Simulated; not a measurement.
## Structure search for ZrInSe₃

The calculation used DFT PBE, scalar-relativistic, plane waves, PAW. Settings: cutoff 420 eV, Γ-centred meshes spaced at most about 0.3 Å⁻¹, and about 0.25 Å⁻¹ or finer for metals (2π included), Gaussian smearing. No spin polarisation.

Energies over the elements count from the elements' standard structures at the same level, with no fitted energy shifts.

All energies are static (0 K, no zero-point motion). The comparison covers the computed candidates alone. The k mesh leaves some 4 meV/atom of noise in the energy of each metallic cell. Weakly bound directions are ill-defined at this level, which has no dispersion term (R3m at 28.2 Å³/atom, R-3 at 27.9 Å³/atom, R3m at 26.8 Å³/atom), and this can change margins and order among such cells. Kohn–Sham gaps at this level usually fall short of measured ones. In R3m at 28.2 Å³/atom, R3m at 26.8 Å³/atom an odd number of electrons in the primitive cell allows no gap without spin; a larger cell or a magnetic state could open one. A magnetic state wasn't ruled out in cells without spin, among them R3m at 28.2 Å³/atom, R3m at 26.8 Å³/atom. The reference form of Se is held partly by dispersion forces, which this level lacks.

Invented guesses were relaxed alike, and ends that match in structure were merged. ΔE counts from the first row. Coordination counts Se atoms around In and Zr (those within 1.25 times the shortest such distance or 1.15 times the sum of covalent radii, 1.27 where that leaves under three; a plus sign parts nearer from farther groups). The ends were matched against large subsets of the Crystallography Open Database and the Materials Project, so a missing match doesn't prove that a structure is unreported.

```
#                         reached from     type and space group  atoms  Å³/atom  coordination  ΔE (meV/atom)  gap on mesh (eV)  in databases
1  a cell proposed by chemical analogy  ilmenite, R-3 (No. 148)     10     26.9  Zr 6, In 3+3              0              0.00      no match
2  a cell proposed by chemical analogy            R3m (No. 160)      5     28.2    Zr 6, In 4             14              0.00      no match
3  a cell proposed by chemical analogy            R-3 (No. 148)     10     27.9    Zr 6, In 3             19              0.61      no match
4  a cell proposed by chemical analogy            R3m (No. 160)      5     26.8  Zr 6, In 3+3             23              0.00      no match
5  a cell proposed by chemical analogy            Cmcm (No. 63)     10     25.3  Zr 6, In 2+6             50              0.00      no match
```

The lowest: Space group R-3 (No. 148), trigonal, a = 6.909 Å, c = 19.543 Å. Zr is surrounded by 6 Se at 2.68–2.74 Å; around In lie 3 Se at 2.80 Å and 3 Se at 3.06 Å; Se has 2 Zr at 2.68–2.74 Å, 1 In at 2.80 Å and 1 In at 3.06 Å. Its energy over the elements is −0.91 eV/atom. A negative formation energy is needed for stability but isn't enough: competing phases decide. An observed structure of this formula, if there is one, may be missing.

```cif
data_structure
_symmetry_space_group_name_H-M 'R-3:H'
_symmetry_Int_Tables_number 148
_cell_length_a 6.9092
_cell_length_b 6.9092
_cell_length_c 19.5427
_cell_angle_alpha 90.000
_cell_angle_beta 90.000
_cell_angle_gamma 120.000
_cell_volume 807.93
loop_
_atom_site_label
_atom_site_type_symbol
_atom_site_symmetry_multiplicity
_atom_site_Wyckoff_symbol
_atom_site_fract_x
_atom_site_fract_y
_atom_site_fract_z
_atom_site_occupancy
Zr1 Zr 6 c 0.66667 0.33333 0.17443 1
In1 In 6 c 0.33333 0.66667 0.30410 1
Se1 Se 18 f 0.71441 0.03395 0.24893 1
```

The second: Space group R3m (No. 160), trigonal, a = 3.936 Å, c = 31.472 Å. Zr is surrounded by 6 Se at 2.72–2.78 Å; around In lie 4 Se at 2.64–2.71 Å; Se on its first site is surrounded by 1 In at 2.71 Å and 3 Zr at 2.78 Å; Se on its second site is surrounded by 3 In at 2.64 Å; 1 more site not described. Counting Se atoms around In and Zr, the first has Zr 6, In 3+3 and the second has Zr 6, In 4. Cells relaxed within their symmetry can be saddle points.

```
CELL_PARAMETERS angstrom
1.96824 1.13636 10.49053
-1.96824 1.13636 10.49053
0.00000 -2.27273 10.49053
ATOMIC_POSITIONS crystal
Zr 0.28184 0.28184 0.28184
In 0.47824 0.47824 0.47824
Se 0.56446 0.56446 0.56446
Se 0.76909 0.76909 0.76909
Se 0.99587 0.99587 0.99587
```

Some types were kept out of the candidates beforehand, so the set may lack a known form.
